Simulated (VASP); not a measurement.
# CdS: relaxation of the cell

CdS, F-43m (no. 216), 2 atoms in the cell. R2SCAN; PAW potentials Cd_sv_GW, S_GW (PBE set).

What the run is for: choice of potentials; Relaxation passes: 2.

## Input

INCAR.step1:
```
  ALGO = Normal
  EDIFF = 1E-7
  EDIFFG = -0.005
  EFERMI = MIDGAP
  ENCUT = 600
  GGA_COMPAT = False
  IBRION = 2
  ISIF = 3
  ISMEAR = 0
  LASPH = True
  LCHARG = False
  LMIXTAU = True
  LREAL = False
  LWAVE = False
  METAGGA = R2SCAN
  NELM = 120
  NELMIN = 4
  NSW = 60
  PREC = Accurate
  SIGMA = 0.03
```

INCAR.step3, as INCAR.step1 but for:
```
- EDIFFG = -0.005
- IBRION = 2
- ISIF = 3
- NELMIN = 4
- NSW = 60
+ ISIF = 2
```

KPOINTS:
```
k-points
0
Gamma
  7 7 7
```

POSCAR.step1:
```
CdS
1.0
    0.0000000000      2.9165000000      2.9165000000
    2.9165000000      0.0000000000      2.9165000000
    2.9165000000      2.9165000000      0.0000000000
Cd S
1 1
Direct
    0.0000000000      0.0000000000      0.0000000000
    0.7500000000      0.7500000000      0.7500000000
```

Commands (each step's output is kept before the next begins):
```
cat potpaw_PBE.64/Cd_sv_GW/POTCAR potpaw_PBE.64/S_GW/POTCAR > POTCAR
cp INCAR.step1 INCAR
cp POSCAR.step1 POSCAR
mpirun -np 1 vasp_std > vasp.out
cp CONTCAR POSCAR
mpirun -np 1 vasp_std > vasp.out
cp CONTCAR POSCAR
cp INCAR.step3 INCAR
mpirun -np 1 vasp_std > vasp.out
```

## Result

- Volume (A^3): 50.426
- Pressure left (GPa): 0.00
- Ionic steps: 6
- SCF steps in all: 142

Ionic steps (each pass sets up its plane waves anew for its first cell):

| Pass | Step | Energy (eV) | Volume (A^3/atom) | Pressure (GPa) | SCF steps |
|---|---|---|---|---|---|
| 1 | 1 | -29.74362 | 24.8077 | 1.05 | 28 |
| 1 | 2 | -29.74540 | 25.3982 | -0.53 | 16 |
| 1 | 3 | -29.74610 | 25.1901 | 0.01 | 14 |
| 2 | 4 | -29.74807 | 25.1901 | 0.07 | 31 |
| 2 | 5 | -29.74807 | 25.2328 | -0.05 | 12 |
| 2 | 6 | -29.74808 | 25.2131 | 0.00 | 11 |

The volume after each pass is 25.1901, 25.2131 A^3/atom.

VASP 6.6.1 took 1051 s on 1 core (AMD EPYC 7R13 (Zen 3)), a shared host.
